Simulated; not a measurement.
## Structure relaxation of B₂P₃

Level of theory: DFT PBE, scalar-relativistic, plane waves, PAW. Cutoff 420 eV, Γ-centred k mesh, Gaussian smearing, no spin polarisation in the final step.

The start is a random cell of B₂P₃ with space group P-6 (No. 174), drawn with lower limits on the distances.

```
CELL_PARAMETERS angstrom
4.91222 0.00000 0.00000
-2.45611 4.25411 0.00000
0.00000 0.00000 3.86211
ATOMIC_POSITIONS crystal
B 0.66667 0.33333 0.33333
B 0.66667 0.33333 0.66667
P 0.24237 0.24499 0.50000
P 0.00262 0.75763 0.50000
P 0.75501 0.99738 0.50000
```

Steps on the 6×6×4 mesh (5 atoms). 12 of 18 steps are shown, and the free energy counts from the last. Trial steps that were taken back and renewals of the plane-wave basis can be among the rows.

```tsv
step	ΔF (meV/atom)	V (Å³/atom)	P (GPa)	largest force component (eV/Å)
1	1380.0	16.14	20.92	16.761
3	516.3	14.91	4.81	4.634
4	352.6	13.88	5.21	2.026
6	145.2	14.05	4.02	1.211
7	68.8	14.72	0.94	1.064
9	59.9	16.32	2.72	2.926
10	22.8	16.02	1.04	0.076
12	17.1	18.14	2.79	0.907
13	4.4	17.56	0.23	0.130
15	3.6	17.86	0.03	0.005
16	0.1	17.86	0.26	0.021
18	0.0	17.94	0.01	0.002
```

Steps on the 12×12×8 mesh (5 atoms). 5 of 6 steps are shown, and the free energy counts from the last.

```
step  ΔF (meV/atom) V (Å³/atom) P (GPa) largest force component (eV/Å)
   1            2.0        17.94    -0.06                           0.152
   2            0.6        17.62     0.19                           0.150
   3            0.2        17.11     0.37                           0.060
   4           -0.2        17.38     0.07                           0.008
   6            0.0        17.38     0.01                           0.004
```

A final relaxation ran on a 12×12×10 mesh. The relaxed crystal, P-62m (No. 189):

Space group P-62m (No. 189). a = 4.799 Å, b = 4.799 Å, c = 4.357 Å, α = 90.00°, β = 90.00°, γ = 120.00°
```tsv
atom	site	symmetry	x	y	z
B	2e	3.m	0.0000	0.0000	0.1912
P	3g	m2m	0.6995	0.0000	0.5000
```

For B₂P₃, the volume per atom is 17.38 Å³, the density is 2.19 g/cm³ and the energy over the elements is 0.29 eV/atom. The gap on the 12×12×10 mesh is 0 eV (a metal).

Formation energies are uncorrected and refer to the elements' standard structures at the same level.

The final run used a 12×12×10 mesh on its 5-atom cell and 0.10 eV smearing. For metals, differences of a few meV/atom aren't resolved.

A structure relaxed within its symmetry needn't be a true minimum.

Cost: 3 runs of about 2.8 core-minutes in all, on Arm Neoverse V2 (shared hosts).